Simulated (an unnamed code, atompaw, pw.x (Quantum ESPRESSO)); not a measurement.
Equation-of-state test of one PAW (atompaw) potential (carbon)

carbon, PAW, made with atompaw 4.2.0.5 (PBE, scalar-relativistic). Core [He], reference 2s2 2p2. Waves: 2s (bound); 2s channel at -0.05 Ry; 2p (bound); 2p channel at 2.25 Ry; 3d channel at 0.2 Ry. Local part: troulliermartins scheme with l = 3 at -0.5 Ry, radius 1.90 bohr. Core correction: smooth core density matched at 2.20 bohr. Augmentation charge: sinc compensation charge, radius 1.85 bohr; PAW radius 2.55 bohr; waves and projectors: bloechl.

Crystal test: diamond C in pw.x 7.5, no spin, 13³ k-points, Fermi–Dirac smearing 0.01 Ry, cutoffs 40/400 Ry. The reference is all-electron LAPW (unnamed code) with the same functional, mesh and smearing; V0 and B0 come from Birch–Murnaghan fits to the pressures at five volumes. Errors are pseudo minus all-electron; Δ is the rms difference of the E(V) curves that follow from these fits, minima aligned, over ±6 % about the mean V0. Mesh and smearing are coarse, so the numbers serve the comparison and aren't converged zero-temperature values; the lattice is a test structure that the element need not adopt.

```csv
V (Å³/atom),P all-electron (GPa),P pseudo (GPa)
5.386,26.82,32.20
5.527,13.67,18.68
5.669,1.97,6.62
5.811,-8.43,-4.10
5.952,-17.68,-13.66
```

All-electron: a0 = 3.572 Å (V0 = 5.69 Å³/atom), B0 = 433.5 GPa.

Pseudopotential: mean pressure error (GPa): +4.68; a0 (Å): 3.584; a0 error (%): +0.35; B0 error (%): -0.8; Δ (meV/atom): 5.7. The largest radius (2.55 bohr) exceeds half the bond length (1.46 bohr), so the spheres overlap, which is one possible source of error among others.

At the middle volume, how do free energy and pressure move when the wave cutoff is lowered (ecutrho held at 400 Ry)?

| cutoff (Ry) | shift of F (meV/atom) | shift of P (GPa) |
| --- | --- | --- |
| 18 | +46.7 | -4.24 |
| 24 | +11.4 | -0.12 |
| 32 | +3.8 | -0.07 |

Input at the middle volume:

```
&control
  calculation='scf', prefix='x', pseudo_dir='./', outdir='./tmp', tstress=.true., disk_io='none'
/
&system
  ibrav=0, nat=2, ntyp=1, ecutwfc=40, ecutrho=400, nbnd=11,
  occupations='smearing', smearing='fd', degauss=0.01
/
&electrons
  conv_thr=1e-09, mixing_beta=0.4, electron_maxstep=70
/
ATOMIC_SPECIES
C 1.0 C.UPF
CELL_PARAMETERS angstrom
  0.00000000 1.78307175 1.78307175
  1.78307175 0.00000000 1.78307175
  1.78307175 1.78307175 0.00000000
ATOMIC_POSITIONS crystal
C 0.0000 0.0000 0.0000
C 0.2500 0.2500 0.2500
K_POINTS automatic
13 13 13 0 0 0
```

```bash
pw.x < C.scf.in > C.scf.out
```

Lines of the output:

```
Message from routine setup:
     using ibrav=0 with symmetry is DISCOURAGED, use correct ibrav instead
     lattice parameter (alat)  =       4.7652  a.u.
     unit-cell volume          =      76.5126 (a.u.)^3
     number of electrons       =         8.00
     number of Kohn-Sham states=           11
     kinetic-energy cutoff     =      40.0000  Ry
     charge density cutoff     =     400.0000  Ry
     scf convergence threshold =      1.0E-09
     Exchange-correlation= SLA PW PBX PBC
     number of k points=    84  Fermi-Dirac smearing, width (Ry)=  0.0100
     iteration #  1     ecut=    40.00 Ry     beta= 0.40
     total energy              =     -36.86119140 Ry
     estimated scf accuracy    <       0.11575618 Ry
     iteration #  2     ecut=    40.00 Ry     beta= 0.40
     total energy              =     -36.85205527 Ry
     estimated scf accuracy    <       0.02824146 Ry
     iteration #  3     ecut=    40.00 Ry     beta= 0.40
     total energy              =     -36.85543795 Ry
     estimated scf accuracy    <       0.00046330 Ry
     iteration #  4     ecut=    40.00 Ry     beta= 0.40
     total energy              =     -36.85546525 Ry
     estimated scf accuracy    <       0.00000277 Ry
     iteration #  5     ecut=    40.00 Ry     beta= 0.40
     total energy              =     -36.85546573 Ry
     estimated scf accuracy    <       0.00000009 Ry
     iteration #  6     ecut=    40.00 Ry     beta= 0.40
     total energy              =     -36.85546571 Ry
     estimated scf accuracy    <       0.00000006 Ry
     iteration #  7     ecut=    40.00 Ry     beta= 0.40
     total energy              =     -36.85546572 Ry
     estimated scf accuracy    <          1.0E-09 Ry
     iteration #  8     ecut=    40.00 Ry     beta= 0.40
     the Fermi energy is    15.3083 ev
!    total energy              =     -36.85546572 Ry
     estimated scf accuracy    <          2.0E-11 Ry
     smearing contrib. (-TS)   =      -0.00000000 Ry
     The total energy is F=E-TS. E is the sum of the following terms:
     one-electron contribution =       8.54616868 Ry
     hartree contribution      =       2.00705238 Ry
     xc contribution           =      -7.11707970 Ry
     ewald contribution        =     -25.57896632 Ry
     one-center paw contrib.   =     -14.71264076 Ry
     convergence has been achieved in   8 iterations
          total   stress  (Ry/bohr**3)                   (kbar)     P=       66.16
     Message from routine punch:
     Nothing written, as per user request (disk_io='none')
```

The run at the middle volume (84 k-points, 8 iterations) took about 12 s on one core of a shared host (Intel(R) Xeon(R) Platinum 8175M CPU @ 2.50GHz, 96 threads, 755 GiB, load 42).
